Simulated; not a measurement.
Cu, hcp: geometry optimisation

Theory: DFT, PBEsol, plane waves (420 eV) with PAW, scalar-relativistic. The PAW files were generated under PBE, with cores re-solved for the functional.

k-point mesh 14×14×8, Fermi-Dirac smearing 0.1 eV, no spin polarisation. Cell and atoms relax.

Starting structure:

```yaml
crystal:
  lattice:
    - [2.55616, 0.00000, 0.00000]
    - [-1.27808, 2.21370, 0.00000]
    - [0.00000, 0.00000, 4.17421]
  atoms:
    - { symbol: Cu, position: [0.33333, 0.66667, 0.25000] }
    - { symbol: Cu, position: [0.66667, 0.33333, 0.75000] }
```

Question: What cell does the relaxation end in?

Answer: P6_3/mmc with a = 2.519 Å, c = 4.124 Å (c/a = 1.638); 11.33 Å³ per atom against 11.81 at the start (-4.1 %).

Question: How much energy does the relaxation gain?

Answer: 9.7 meV per atom.

Path of the relaxation (the plane waves are chosen anew near the end, which can shift the energy a little):

| step | E − E(final) (meV/atom) | V (Å³/atom) | P (GPa) | max force (eV/Å) |
| --- | --- | --- | --- | --- |
| 0 | 9.73 | 11.810 | -6.21 | 0.000 |
| 1 | 2.06 | 11.556 | -3.14 | 0.000 |
| 2 | -0.39 | 11.307 | 0.30 | 0.000 |
| 3 | -0.40 | 11.328 | -0.01 | 0.000 |
| 4 | 0.00 | 11.328 | 0.03 | 0.000 |

Timing: the PBEsol relaxation behind this (2 atoms in its input) needed 4.3 s of wall time on 2 threads of Intel Xeon 6975P-C (Granite Rapids). The host was shared, and the program was a development build.
